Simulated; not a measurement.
# GdN (rocksalt): a single-point run

Aim: a sound single-point run of GdN (rocksalt). The structure is shown as the input types it.

Program: an electronic-structure code. Level of theory: DFT PBE+U, scalar-relativistic, plane waves, PAW. These are calculated values, not measurements.

2 further runs of the same task are left out: 2 set aside as unsound or not needed.

## 1. Input and run

input.yaml

```yaml
crystal:
  lattice:
    - [0.0, 2.4994985661, 2.4994985661]
    - [2.4994985661, 0.0, 2.4994985661]
    - [2.4994985661, 2.4994985661, 0.0]
  atoms:
    - { symbol: gd, position: [0.5, 0.5, 0.5], spin: 7.0 }
    - { symbol: "N", position: [0.0, 0.0, 0.0] }
basis:
  ecutwfc: 420
  ecutrho_ratio: 4
kpoints:
  mp_grid: { grid: [8, 8, 8] }
hamiltonian:
  xc: pbe
  hubbard: { sites: [{ species: Gd, l: f, u_eff: 6.0 }] }
scf:
  occupations: { method: gaussian, width: 0.05 }
  max_iter: 100
output:
  forces: true
  stress: true
magnetization:
  spin_polarized: true
```

The run is started by

```bash
dft run input.yaml --threads 4 --pin off --max-ram 6144MiB --backend cpu --events-out ev --progress --plain --runs-dir out
```

The program printed:

```text
Error: YAML parse error: error: line 7 column 17: `gd` is not an element symbol (H … Og, case-exact)
 --> <input>:7:17
  |
5 |     - [2.4994985661, 2.4994985661, 0.0]
6 |   atoms:
7 |     - { symbol: gd, position: [0.5, 0.5, 0.5], spin: 7.0 }
  |                 ^ `gd` is not an element symbol (H … Og, case-exact)
8 |     - { symbol: "N", position: [0.0, 0.0, 0.0] }
9 | basis:
  |
```

It took 0.02 s on 4 threads of Arm Neoverse V1, shared host; peak memory 0.02 GiB.

## 2. Diagnosis

The program refused the input before any cycle. The line that matters: «line 7 column 17: `gd` is not an element symbol (H … Og, case-exact)»

One of the atoms is labelled with something that isn't a chemical symbol in the accepted spelling.

What to do: mend the symbol.

## 3. Second try

Besides the cure, the input differs in scf.max_iter, scf.lower_state_search, output requests, the start file.

Edit input.yaml of step 1 so:

```diff
@@ -6,3 +6,3 @@
   atoms:
-    - { symbol: gd, position: [0.5, 0.5, 0.5], spin: 7.0 }
+    - { symbol: Gd, position: [0.5, 0.5, 0.5], spin: 7.0 }
     - { symbol: "N", position: [0.0, 0.0, 0.0] }
@@ -18,3 +18,3 @@
   occupations: { method: gaussian, width: 0.05 }
-  max_iter: 100
+  lower_state_search: "off"
 output:
@@ -22,3 +22,12 @@
   stress: true
+  eigenvalues: true
+  populations: true
+  hubbard: { sites: [{ species: Gd, l: f }] }
 magnetization:
   spin_polarized: true
+checkpoint:
+  read: start.run
+  write: ck
+  compress: false
+  write_wavefunctions: false
+  write_every: 100000
```

The run is started by

```bash
dft run input.yaml --threads 4 --pin off --max-ram 6144MiB --backend cpu --events-out ev --progress --plain --runs-dir out
```

The main lines of its log:

```text
[...]
Basis set: ecut = 420 eV, 609 PW (Γ), exchange–correlation on 48×48×48 points (8 copies of the dense FFT grid, shifted against one another)
[...]
Magnetic group: BNS 225.116 (UNI 1618), of the structure as read, at distance tolerance 3.1e-5 Å
k-points: 29 of 512
[...]
SCF iter   1: F=—  HF=-9719.123985 eV  |F-HF|=—  |Δ(HF+E_count)|=         —  Δρ=5.02e-4 (↑9.79e-5 ↓5.02e-4)  dr2=7.77e-5  dr2_m=2.44e-5  M=7.000 μB ∫|m|=7.300 μB  β_m=0.30  ethr=2.70e-7  ⟨swp⟩=3.1  Hψ=7899  notcnv=0
preconditioner: auto → none  [insulator: Δε(μ)=0.354 eV  Ē_g=14.768 eV  σ=0.050 eV  W_gap=0.67  n_scr=14 (ndim 8)  ℏωp=30.4 eV  f_vac=0.000  D(μ)=0.37/eV (n_scr^D=0)  ε∞_Penn≈5.3]
SCF iter   2: F=—  HF=-9719.123989 eV  |F-HF|=—  |Δ(HF+E_count)|=   4.10e-6  Δρ=3.66e-4 (↑3.66e-4 ↓2.07e-4)  dr2=1.28e-5  dr2_m=2.25e-5  M=7.000 μB ∫|m|=7.298 μB  β_m=0.30  ethr=2.70e-7  ⟨swp⟩=2.0  Hψ=1488  notcnv=0
[...]
SCF iter   5: F=—  HF=-9719.124026 eV  |F-HF|=—  |Δ(HF+E_count)|=   1.92e-5  Δρ=6.63e-5 (↑6.33e-5 ↓6.63e-5)  dr2=1.74e-8  dr2_m=1.20e-6  M=7.000 μB ∫|m|=7.291 μB  β_m=0.60  ethr=4.35e-10  ⟨swp⟩=4.3  Hψ=5844  notcnv=0
SCF iter   6: F=-9719.124028 eV  HF=-9719.124028 eV  |F-HF|=2.40e-9  |Δ(HF+E_count)|=   1.85e-6  Δρ=5.30e-6 (↑5.30e-6 ↓4.59e-6)  dr2=5.14e-9  dr2_m=6.14e-9  M=7.000 μB ∫|m|=7.289 μB  ethr=7.55e-11  ⟨swp⟩=6.5  Hψ=5086  notcnv=0
[...]
SCF converged after 6 iterations
Magnetization: 7.0000 μB (15.0000 up, 8.0000 down)
[...]
Free energy (F): -9719.124028 eV
[...]
E sigma→0 (E₀):  -9719.123805 eV
[...]
Fermi energy:    14.231170 eV
[...]
  P = ⅓ Tr σ = 0.3001 GPa (3.001 kbar)
[...]
```

Wall time 1.3 s (4 threads of Arm Neoverse V1, shared host); peak memory 0.33 GiB.

## 4. Summary of results

| quantity | value |
| --- | --- |
| first try | refused |
| cause | no such element symbol |
| second try | converged, 6 SCF cycles |
| energy (zero set by the potentials) | -9719.1240 eV |
| pressure | 0.30 GPa |
| gap on the mesh | none (metal on this mesh) |
| absolute moment | 7.29 μB |
| largest force | 0.000 eV/Å |

In words: With the input mended the run converges in 6 SCF cycles.
